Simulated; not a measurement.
Electric field gradients in AlGaO2

All numbers below come from an electronic-structure code, DFT PBE+D3(BJ), scalar-relativistic, plane waves, PAW. Settings: 420 eV plane-wave cutoff, Γ-centred 14×14×10 mesh, Fermi-Dirac smearing of 0.15 eV. No spin polarisation.

Relaxed structure:
```xyz
4
Lattice="3.1923 0.0000 0.0000 0.0000 3.1923 0.0000 0.0000 0.0000 4.4939" Properties=species:S:1:pos:R:3 pbc="T T T"
Al    1.5962    1.5962    2.2469
Ga    0.0000    0.0000    0.0000
O     0.0000    0.0000    2.2469
O     1.5962    1.5962    0.0000
```

The cell was built by swapping an element in a database structure (itself possibly hypothetical) and relaxing; it need not be the stable form of this composition. In a metal these results depend on the k mesh and the smearing. Spin polarisation was left out, and a magnetic state may lie lower. A semilocal functional can close a gap that the real compound has.

Question: Give V_zz (10²¹ V/m²) and the asymmetry η at each distinct site.

Answer:
```csv
atom,V_zz,η
Al (atom 1),-0.155,0.00
Ga (atom 2),0.064,0.00
O (atom 3),-2.49,0.00
O (atom 4),2.29,0.00
```

Cost: 1 run of about 0.16 core-minutes, on Arm Neoverse V1 (shared hosts).